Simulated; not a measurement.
Computed with an electronic-structure code, DFT PBE, scalar-relativistic, plane waves, PAW. All cells share a 420 eV cutoff and Γ-centred k meshes spaced at most about 0.3 Å⁻¹ (about 0.25 or finer for metals, 2π included). No spin polarisation in the final relaxations.

All energies are static (0 K, no zero-point motion).

Two forms of MgCd5Te6 were relaxed alike.

A.

```
CELL_PARAMETERS angstrom
4.66446 0.00000 0.00000
-2.33223 4.03954 0.00000
0.00000 0.00000 22.89067
ATOMIC_POSITIONS crystal
Mg 0.66667 0.33333 0.16563
Cd 0.33333 0.66667 0.00215
Cd 0.33333 0.66667 0.33177
Cd 0.33333 0.66667 0.66677
Cd 0.66667 0.33333 0.49919
Cd 0.66667 0.33333 0.83434
Te 0.33333 0.66667 0.12745
Te 0.33333 0.66667 0.45705
Te 0.33333 0.66667 0.79216
Te 0.66667 0.33333 0.28919
Te 0.66667 0.33333 0.62456
Te 0.66667 0.33333 0.95973
```

B.

```
CELL_PARAMETERS angstrom
4.32466 0.00000 0.00000
-2.16233 3.74527 0.00000
0.00000 0.00000 21.25678
ATOMIC_POSITIONS crystal
Mg 0.00000 0.00000 0.50000
Cd 0.00000 0.00000 0.00000
Cd 0.00000 0.00000 0.33654
Cd 0.00000 0.00000 0.66346
Cd 0.00000 0.00000 0.83150
Cd 0.00000 0.00000 0.16850
Te 0.33333 0.66667 0.91583
Te 0.33333 0.66667 0.25256
Te 0.33333 0.66667 0.57904
Te 0.66667 0.33333 0.08417
Te 0.66667 0.33333 0.42096
Te 0.66667 0.33333 0.74744
```

Task: Which would you expect to be lower, and how large is the difference?

Result: A is lower, by 177 meV/atom. A has Mg and Cd ordered on wurtzite sites, space group P3m1 (No. 156), 35.9 Å³/atom and a gap of 0.80 eV on its mesh; B has Mg and Cd ordered on nickel arsenide sites, space group P-3m1 (No. 164), 28.7 Å³/atom and no gap. Counting Te atoms around Cd and Mg (those within 1.25 times the shortest such distance or 1.15 times the sum of covalent radii), A has Mg 4, Cd 4 and B has Mg 6, Cd 6. The lower one is the more open, so pressure narrows the difference. In A, Mg is surrounded by 4 Te at 2.83 Å; around Cd on its first site lie 4 Te at 2.86–2.87 Å; Te on its first site is surrounded by 3 Mg at 2.83 Å and 1 Cd at 2.87 Å; 9 more sites not described. In B, Mg has 6 Te at 3.01 Å and 2 Cd at 3.47 Å; Cd on a site of symmetry -3m has 6 Te at 3.07 Å and 2 Cd at 3.58 Å; around Te on its first site lie 6 Cd at 3.07 Å; 4 more sites not described. Both come from invented guesses.

Spin–orbit coupling, which can matter for Te, is left out. Kohn–Sham gaps at this level usually fall short of measured ones. The missing spin–orbit coupling can work the other way here. Cells relaxed within their symmetry can be saddle points.

Of two of the runs behind this (PBE cell relaxation; inputs of 12 atoms), the shorter took 93 s of wall time and the longer 4.6 min, on one thread of Intel Xeon 6975P-C (Granite Rapids). Launch command: `dft run input.yaml --threads 1 --pin off --max-ram 2560MiB --backend cpu --events-out ev --progress --plain --runs-dir out`. The hosts were shared, so the times are rough. The program was a development build.
